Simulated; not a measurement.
These are results of DFT PBE, scalar-relativistic, plane waves, PAW, not measurements. The screen uses 420 eV, coarse Γ-centred meshes (up to 0.6 Å⁻¹ on the start cell), Gaussian smearing of 0.15 eV, tolerances of 0.08 eV/Å and 0.8 GPa and 16 steps at most, with the symmetry of each start kept. No spin polarisation. Energies are free energies per atom, good to about 0.1 eV/atom between metallic cells, end volumes are rough, and groups of ends are read at 0.1 Å.

Two trial cells of Sn2HBr3, not yet relaxed:

A.

Space group R-3m:H (No. 166). a = 8.629 Å, b = 8.629 Å, c = 9.190 Å, α = 90.00°, β = 90.00°, γ = 120.00°
| atom | site | symmetry | x | y | z |
| --- | --- | --- | --- | --- | --- |
| Sn | 6c | 3m | 0.0000 | 0.0000 | 0.7708 |
| H | 3b | -3m | 0.0000 | 0.0000 | 0.5000 |
| Br | 9d | .2/m | 0.8333 | 0.1667 | 0.1667 |

B.

Space group P-6m2 (No. 187). a = 4.666 Å, b = 4.666 Å, c = 9.270 Å, α = 90.00°, β = 90.00°, γ = 120.00°
```
atom  site  symmetry       x       y       z
  Sn    2i       3m. 0.6667  0.3333  0.2451
   H    1a      -6m2  0.0000  0.0000  0.0000
  Br    1b      -6m2  0.0000  0.0000  0.5000
  Br    1c      -6m2  0.3333  0.6667  0.0000
  Br    1d      -6m2  0.3333  0.6667  0.5000
```

Question: Does the order of the two change on relaxation?

Answer: As given, A is lower by 0.58 eV/atom. Relaxed, A is lower by 0.58 eV/atom, so the order holds. A goes from R-3m at 32.9 Å³/atom to R-3m at 37.9 Å³/atom and gains 0.37 eV/atom. B goes from P-6m2 at 29.1 Å³/atom to P-6m2 at 25.8 Å³/atom and gains 0.37 eV/atom. The closest pair in A goes from Sn–H at 2.49 Å to Sn–H at 2.10 Å. The closest pair in B goes from H–Br and Br–Br at 2.69 Å to H–Br and Br–Br at 2.98 Å. At the end: the shortest distance is 2.10 Å (Sn–H) in A and 2.98 Å (H–Br and Br–Br) in B. The lowest end among all the guesses of this search lies 0.17 eV/atom under the better of the two.

With hydrogen, zero-point motion can shift such differences by 10 meV/atom or more.

Run times: of two of the runs behind this (PBE cell relaxation; inputs of 6 atoms), the shorter needed 20 s of wall time and the longer 61 s, on one thread of Intel Xeon at 2.5 GHz (Skylake/Cascade Lake). Launch command: `dft run input.yaml --threads 1 --pin off --max-ram 2560MiB --backend cpu --events-out ev --progress --plain --runs-dir out`. The hosts were shared with other jobs. The program was a development build.
